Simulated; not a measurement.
# Al started on a Li site in rocksalt LiCl, 64 atoms, charge +2

All numbers come from an electronic-structure code (PAW, plane waves, no spin–orbit coupling) at the single k point (¼, ¼, ¼) without its symmetry partners. The atoms were relaxed with PBEsol in a fixed cell; other functionals are single points on those atoms unless said otherwise. The valence top and gap of the host come from its small cell on a dense mesh, with the band extrema sought between the mesh points, lined up by the mean potential, PBEsol gap 6.34 eV, HSE06 gap 7.95 eV. The charge correction uses an assumed dielectric constant of 11.

Cell: a = 10.133 Å, b = 10.133 Å, c = 10.133 Å, α = 90.00°, β = 90.00°, γ = 90.00°.

Nearest atoms after relaxation, from the placed atom (for vacancies from the middle of the vacant sites): Cl at 2.33 Å, Cl at 2.33 Å, Cl at 2.33 Å, Cl at 2.33 Å, Cl at 2.33 Å, Cl at 2.33 Å.

Chemical potentials μ are those of reference phases of the elements at zero temperature by the same functional (the usual solids, diamond for C, grey Sn, and the molecules H2, N2, O2, F2, Cl2, Br2 and S8).

```tsv
functional	E(defect) − E(host) − Σ nμ + q·E_VBM (eV)	monopole (eV)	alignment (eV)	formation energy at E_F = VBM (eV)	moment (μB)	wall time, shared host
PBEsol	-4.05	0.73	0.36	-2.96	0 (no spin)	29 s on 7 threads of Neoverse-V2 (relaxation)
HSE06	-5.73	0.73	0.36	-4.64	0 (no spin)	2.9 min on 7 threads of Neoverse-V2
```

(1) How does the monopole term follow by hand for this cubic cell?

HSE06 one-electron levels near the gap (the ten most localised at most), from the host's valence top, not corrected for the charge's images:

| level (eV) | spin | filling | atoms sharing it | element of the atom with most weight |
| --- | --- | --- | --- | --- |
| -0.17 | both | 2.00 | 29.9 | spread |
| -0.16 | both | 2.00 | 22.4 | spread |
| -0.16 | both | 2.00 | 22.6 | spread |
| -0.10 | both | 2.00 | 30.9 | spread |
| -0.10 | both | 2.00 | 31.0 | spread |
| 6.31 | both | 0.00 | 6.0 | Al |
| 8.07 | both | 0.00 | 34.6 | spread |

All elements are taken at their own reference at once; growth conditions shift these energies, within the limits that competing phases set.

One k point and a cell of this size can leave errors of several tenths of an eV in such numbers.

Answers

(1) q²·α·e²/(4πε₀)/(2εL) with the Madelung constant α = 2.837 and e²/4πε₀ = 14.40 eV·Å: 4 × 2.837 × 14.40 / (2 × 11 × 10.133) = 0.73 eV.
